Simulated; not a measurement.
# Calculated field gradients at the nuclei for WO₂

The cell is a measured structure from the Crystallography Open Database (COD), ions relaxed with PBE at fixed cell.

```cif
data_WO2
_symmetry_space_group_name_H-M 'P2_1/c'
_symmetry_Int_Tables_number 14
_cell_length_a 5.5635
_cell_length_b 4.8986
_cell_length_c 5.6644
_cell_angle_alpha 90.000
_cell_angle_beta 120.444
_cell_angle_gamma 90.000
loop_
_atom_site_label
_atom_site_type_symbol
_atom_site_symmetry_multiplicity
_atom_site_Wyckoff_symbol
_atom_site_fract_x
_atom_site_fract_y
_atom_site_fract_z
W W 4 e 0.7696 0.0066 0.7840
O5 O 4 e 0.8865 0.7800 0.1216
O9 O 4 e 0.6094 0.3017 0.9069
```

One atom of each set is listed.

Method: Kohn–Sham DFT, PBEsol, plane waves and PAW, scalar-relativistic, collinear spin, 420 eV cutoff, Γ-centred 8×8×8 k-points, Fermi–Dirac smearing 0.05 eV. Start moments as typed (μB): 2 on each W, none on the rest.

Conventions: |V_zz| ≥ |V_yy| ≥ |V_xx|, η = (V_xx − V_yy)/V_zz, C_Q = eQV_zz/h.

¹⁷O: I = 5/2, Q = -25.58 mb. Quadrupole moments are those of Pyykkö's year-2017 table.

```json
{"site": "W", "atoms": "4", "first shell": "6 O at 1.96–2.08 Å", "V_zz (10²¹ V/m²)": "-7.39", "η": "0.72", "C_Q (MHz)": "–"}
{"site": "O5", "atoms": "4", "first shell": "3 W at 1.96–2.01 Å; also 1 W at 3.20 Å", "V_zz (10²¹ V/m²)": "3.20", "η": "0.56", "C_Q (MHz)": "-1.98"}
{"site": "O9", "atoms": "4", "first shell": "3 W at 2.00–2.08 Å; also 1 W at 3.34 Å", "V_zz (10²¹ V/m²)": "-2.73", "η": "0.70", "C_Q (MHz)": "1.69"}
```

At O9 V_zz stands upright on the plane through its three neighbours (within 1°).

W has no stable isotope with a ground-state quadrupole moment in the table, so no C_Q is given.

The run finds no gap above 0.1 eV (a metal, or nearly one), so the gradients can move by 10 % or more with the k-mesh. Without spin–orbit coupling the gradients at and beside W can be off by some per cent, at some sites by more. The start moments die out, and the run ends without spin.

The run behind this (12 atoms in its input) took 70 s on 4 threads of Arm Neoverse V2, with a peak memory of 2 GiB. Launch command: `dft run input.yaml --threads 4 --pin off --max-ram 8192MiB --backend cpu --events-out ev --progress --plain --runs-dir out`. The host was shared, and the program was a development build.
